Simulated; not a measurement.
# Ge started on a Si site and a Si vacancy, 7.55 Å apart on the ideal sites in zincblende SiC, 63 atoms, charge 0

All numbers come from an electronic-structure code (PAW, plane waves, no spin–orbit coupling) at the single k point (¼, ¼, ¼) without its symmetry partners. The atoms were relaxed with PBEsol in a fixed cell; other functionals are single points on those atoms unless said otherwise. The valence top and gap of the host come from its small cell on a dense mesh, with the band extrema sought between the mesh points, lined up by the mean potential, PBEsol gap 1.24 eV, r²SCAN gap 1.71 eV.

Cell: a = 8.714 Å, b = 8.714 Å, c = 8.714 Å, α = 90.00°, β = 90.00°, γ = 90.00°.

Nearest atoms after relaxation, from the placed atom (for vacancies from the middle of the vacant sites): C at 1.95 Å, C at 1.95 Å, C at 1.95 Å, C at 1.96 Å, Si at 3.09 Å, Si at 3.09 Å, Si at 3.09 Å, Si at 3.09 Å.

Chemical potentials μ are those of reference phases of the elements at zero temperature by the same functional (the usual solids, diamond for C, grey Sn, and the molecules H2, N2, O2, F2, Cl2, Br2 and S8).

```tsv
functional	E(defect) − E(host) − Σ nμ + q·E_VBM (eV)	monopole (eV)	alignment (eV)	formation energy at E_F = VBM (eV)	moment (μB)	wall time, shared host
PBEsol	9.40	0.00	0.00	9.40	2.0	48 s on 7 threads of Neoverse-V2 (relaxation)
```

Task: Estimate the formation energy and moment that r²SCAN gives on these atoms.

Result: 8.99 eV at E_F = VBM, moment 2.0 (absolute 3.8) μB.

r²SCAN one-electron levels near the gap (the ten most localised at most), from the host's valence top:

```tsv
level (eV)	spin	filling	atoms sharing it	element of the atom with most weight
-0.19	up	1.00	10.5	C
0.77	down	0.00	11.1	C
1.09	up	0.00	3.5	C
1.39	down	0.00	5.2	C
1.67	down	0.00	5.7	C
```

All elements are taken at their own reference at once; growth conditions shift these energies, within the limits that competing phases set.

One k point and a cell of this size can leave errors of several tenths of an eV in such numbers.
